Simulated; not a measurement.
Calculated with an electronic-structure code: NiF₂, relaxation

Launch command:

```bash
dft run input.yaml --threads 2 --pin off --max-ram 4096MiB --backend cpu --events-out ev --progress --plain --runs-dir out
```

Input:

```yaml
crystal:
  lattice:
    - [4.6319315, 0.0, 0.0]
    - [0.0, 4.6319315, 0.0]
    - [0.0, 0.0, 3.04480794]
  atoms:
    - { symbol: Ni, position: [0.0, 0.0, 0.0], spin: 2.0 }
    - { symbol: Ni, position: [0.5, 0.5, 0.5], spin: 2.0 }
    - { symbol: F, position: [0.304, 0.304, 0.0] }
    - { symbol: F, position: [0.696, 0.696, 0.0] }
    - { symbol: F, position: [0.804, 0.196, 0.5] }
    - { symbol: F, position: [0.196, 0.804, 0.5] }
  symmetry: { detect: false, time_reversal: true }
kpoints:
  mp_grid: { grid: [5, 5, 8], shift: [0, 0, 0] }
magnetization:
  spin_polarized: true
scf:
  occupations: { method: gaussian, width: 0.0959 }
  lower_state_search: "off"
hamiltonian:
  pseudopotentials: { kind: paw }
  xc: pbe
  hubbard:
    projectors: all-electron-ortho-atomic
    sites: [{ species: Ni, l: d, u_eff: 2.55 }]
basis:
  ecutwfc: 420
  fft_grid_basis: typed
relax:
  max_steps: 80
  cell: { p_target: 0.0 }
output:
  forces: true
  stress: true
  eigenvalues: true
  bader: true
  populations: true
  elf: true
  write_potential: true
  volumetric_format: npy
  dos:
    e_range: [-12, 8]
    de: 0.05
    projected: { site_lists: { F: [F], Ni: [Ni] } }
checkpoint:
  read: saved_state
```

Origin of the cell: a known structure type with other elements, at an estimated volume, so it need not be a known compound.

The saved state is a converged single point of the same cell, with its larger moments on Ni1 down, Ni2 up.

The program first moved the atoms by about 0.01 Å at random, to leave a saddle point that the symmetry would hold.

Steps («new basis» is an SCF on plane waves selected anew at the same cell):

```json
{"step": "1", "ΔF (meV/atom)": "0.0", "max force component (eV/Å)": "0.236", "P (GPa)": "8.62", "volume (Å³)": "65.33", "SCF iterations": "8", "step was": "accepted"}
{"step": "2", "ΔF (meV/atom)": "-11.5", "max force component (eV/Å)": "0.152", "P (GPa)": "4.25", "volume (Å³)": "67.24", "SCF iterations": "9", "step was": "accepted"}
{"step": "3", "ΔF (meV/atom)": "-14.6", "max force component (eV/Å)": "0.005", "P (GPa)": "-0.28", "volume (Å³)": "69.47", "SCF iterations": "8", "step was": "accepted"}
{"step": "4", "ΔF (meV/atom)": "-14.7", "max force component (eV/Å)": "0.002", "P (GPa)": "0.01", "volume (Å³)": "69.32", "SCF iterations": "5", "step was": "accepted"}
{"step": "5", "ΔF (meV/atom)": "-19.3", "max force component (eV/Å)": "0.002", "P (GPa)": "0.73", "volume (Å³)": "69.32", "SCF iterations": "12", "step was": "new basis"}
{"step": "6", "ΔF (meV/atom)": "-19.2", "max force component (eV/Å)": "0.002", "P (GPa)": "0.07", "volume (Å³)": "69.74", "SCF iterations": "6", "step was": "accepted"}
{"step": "7", "ΔF (meV/atom)": "-19.1", "max force component (eV/Å)": "0.001", "P (GPa)": "0.00", "volume (Å³)": "69.78", "SCF iterations": "6", "step was": "accepted"}
{"step": "8", "ΔF (meV/atom)": "-19.5", "max force component (eV/Å)": "0.001", "P (GPa)": "0.03", "volume (Å³)": "69.78", "SCF iterations": "8", "step was": "new basis"}
```

Step 1, with forces in eV/Å:

```xyz
6
Lattice="4.632 0.000 0.000 0.000 4.632 0.000 0.000 0.000 3.045" Properties=species:S:1:pos:R:3:forces:R:3 pbc="T T T" step=1
Ni    0.001   -0.010   -0.002    0.000    0.236    0.066
Ni    2.318    2.325    1.527   -0.021   -0.104    0.014
F     1.404    1.416    0.004   -0.091   -0.112   -0.001
F     3.225    3.230    0.007    0.071    0.068   -0.030
F     3.730    0.912    1.529   -0.158    0.126   -0.055
F     0.907    3.734    1.521    0.200   -0.214    0.006
```

Step 2, with forces in eV/Å:

```xyz
6
Lattice="4.680 0.000 0.000 0.000 4.680 0.001 0.000 0.000 3.070" Properties=species:S:1:pos:R:3:forces:R:3 pbc="T T T" step=2
Ni    0.001   -0.005   -0.001    0.001    0.152    0.048
Ni    2.341    2.347    1.539   -0.012   -0.055    0.010
F     1.420    1.429    0.003   -0.054   -0.065    0.000
F     3.259    3.265    0.006    0.032    0.027   -0.020
F     3.764    0.922    1.542   -0.077    0.061   -0.041
F     0.918    3.770    1.536    0.110   -0.120    0.002
```

Step 3, with forces in eV/Å:

```xyz
6
Lattice="4.725 0.000 0.000 0.000 4.725 0.000 0.000 0.000 3.112" Properties=species:S:1:pos:R:3:forces:R:3 pbc="T T T" step=3
Ni    0.001    0.004    0.003    0.001    0.005    0.005
Ni    2.363    2.367    1.559    0.000    0.005    0.002
F     1.435    1.440    0.003   -0.001   -0.003    0.000
F     3.292    3.295    0.003   -0.001   -0.003   -0.002
F     3.797    0.933    1.560    0.001   -0.002   -0.004
F     0.930    3.803    1.559    0.001   -0.002   -0.001
```

Step 5, with forces in eV/Å:

```xyz
6
Lattice="4.724 0.000 0.000 0.000 4.724 0.000 0.000 0.000 3.107" Properties=species:S:1:pos:R:3:forces:R:3 pbc="T T T" step=5
Ni    0.001    0.005    0.003    0.000    0.000    0.000
Ni    2.363    2.367    1.557    0.000    0.001    0.000
F     1.434    1.439    0.003    0.002    0.002    0.000
F     3.291    3.295    0.003   -0.002   -0.002    0.000
F     3.796    0.933    1.557    0.002   -0.002    0.000
F     0.929    3.801    1.557   -0.002    0.001    0.000
```

Step 8, with forces in eV/Å:

```xyz
6
Lattice="4.736 0.000 0.000 0.000 4.736 0.000 0.000 0.000 3.111" Properties=species:S:1:pos:R:3:forces:R:3 pbc="T T T" step=8
Ni    0.001    0.005    0.003    0.000    0.000    0.000
Ni    2.369    2.373    1.559    0.000    0.000    0.000
F     1.439    1.443    0.003    0.000   -0.001    0.000
F     3.299    3.302    0.003    0.000    0.001    0.000
F     3.807    0.934    1.559    0.000    0.001    0.000
F     0.931    3.811    1.559    0.000   -0.001    0.000
```

```yaml
Free_energy_lowered_by: 19.5 meV/atom
Volume_change: 6.82 %
Final_pressure: 0.03 GPa
Relaxation_steps_listed: 8
Site_moments_at_the_end_small_spheres_which_read_low: Ni1 -1.7, Ni2 +1.7 μB
Total_moment: 0.00 μB
```

Caveats: a starting moment was lost; the displaced walk ended near the symmetry of the start; the magnetic state was chosen at the start cell and may not be the lowest after relaxing; the program displaced the start to leave a saddle point.

Time: 370 s of wall time on 2 CPU thread(s) of a shared host, from a saved density.
